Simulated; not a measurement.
Computed with DFT PBE, scalar-relativistic, plane waves, PAW. Settings: cutoff 420 eV, Γ-centred meshes spaced at most about 0.3 Å⁻¹, and about 0.25 Å⁻¹ or finer for metals (2π included), Gaussian smearing. No spin polarisation.

Temperature and zero-point effects are left out.

Compare these two cells of Sn2As2Se, each relaxed at this level.

A.

Space group Cmmm (No. 65). a = 5.684 Å, b = 11.280 Å, c = 5.007 Å, α = 90.00°, β = 90.00°, γ = 90.00°
```tsv
atom	site	symmetry	x	y	z
Sn	4g	2mm	0.7517	0.0000	0.0000
As	4e	..2/m	0.2500	0.2500	0.0000
Se	2c	mmm	0.5000	0.0000	0.5000
```

B.

Space group P6/mmm (No. 191). a = 5.169 Å, b = 5.169 Å, c = 5.827 Å, α = 90.00°, β = 90.00°, γ = 120.00°
| atom | site | symmetry | x | y | z |
| --- | --- | --- | --- | --- | --- |
| Sn | 2d | -6m2 | 0.3333 | 0.6667 | 0.5000 |
| As | 2c | -6m2 | 0.3333 | 0.6667 | 0.0000 |
| Se | 1b | 6/mmm | 0.0000 | 0.0000 | 0.5000 |

**Question.** Which would you expect to be lower, and how large is the difference?

**Answer.** B is lower, by 155 meV/atom. A has space group Cmmm (No. 65), 32.1 Å³/atom and no gap on its mesh; B has space group P6/mmm (No. 191), 27.0 Å³/atom and no gap. Counting As or Se atoms around Sn (for each partner element, those within 1.25 times its shortest distance or 1.15 times the sum of covalent radii, where it is the nearest in units of that sum or under 1.3), A has Sn 4 and B has Sn 5. The denser one is the lower, and pressure would at first widen the difference. Even the lower one lies +0.20 eV/atom against the reference forms of the elements (uncorrected), so neither is stable at this level. Both come from invented guesses. The lowest form computed isn't among them: it has space group I4/mmm (No. 139), 25.1 Å³/atom and lies 189 meV/atom below the best shown.

Cells relaxed within their symmetry can be saddle points. Some candidate types were left out of the draw beforehand, so a known form may be missing.
